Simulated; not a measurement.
## Is this ZnBr2 structure stable?

It was reached by relaxing an invented guess, and it needn't be the stable form of this composition.

All numbers below come from an electronic-structure code, DFT PBE, scalar-relativistic, plane waves, PAW. Cutoff 420 eV, Γ-centred 4×4×4 mesh (12-atom cell), Gaussian smearing of 0.02 eV, no spin polarisation.

```cif
data_structure
_symmetry_space_group_name_H-M 'P2_1'
_symmetry_Int_Tables_number 4
_cell_length_a 7.8177
_cell_length_b 6.6182
_cell_length_c 7.8572
_cell_angle_alpha 90.000
_cell_angle_beta 98.969
_cell_angle_gamma 90.000
_cell_volume 401.55
loop_
_atom_site_label
_atom_site_type_symbol
_atom_site_symmetry_multiplicity
_atom_site_Wyckoff_symbol
_atom_site_fract_x
_atom_site_fract_y
_atom_site_fract_z
_atom_site_occupancy
Zn1 Zn 2 a 0.35916 0.27229 0.05473 1
Zn2 Zn 2 a 0.04341 0.97410 0.34832 1
Br1 Br 2 a 0.60217 0.50838 0.15024 1
Br2 Br 2 a 0.32905 0.12199 0.33536 1
Br3 Br 2 a 0.11771 0.49623 0.94463 1
Br4 Br 2 a 0.88257 0.12712 0.55696 1
```

The zero of energy is the elements' standard structures at the same level; no fitted shifts are applied. The references include crystalline Br.

Q: These tests were run: energy against the elements; random kick, then relaxation without symmetry; phonons at Γ. What do they show?

A:

```csv
test,result
energy against the elements,−0.884 eV/atom
"random kick, then relaxation without symmetry",returns
phonons at Γ,lowest optical mode 22 cm⁻¹
```

It fails none of these tests. Whether a mixture of other phases lies lower isn't tested here. Phonons away from Γ weren't computed.

The reference form of Br is held partly by dispersion forces, which this level lacks. The kick test ran on a coarse mesh. The run for the phonons used a 4×4×4 k mesh.

Wall-clock times, where recorded: PBE single point (12 atoms), 5.2 s; PBE cell relaxation (12 atoms), 46 s; PBE phonon run, 13 min. They ran on 4 threads of Arm Neoverse V2. Launch command: `dft run input.yaml --threads 4 --pin off --max-ram 8192MiB --backend cpu --events-out ev --progress --plain --runs-dir out`. Each time covers all that its run computed. The hosts were shared with other jobs. The program was a development build.
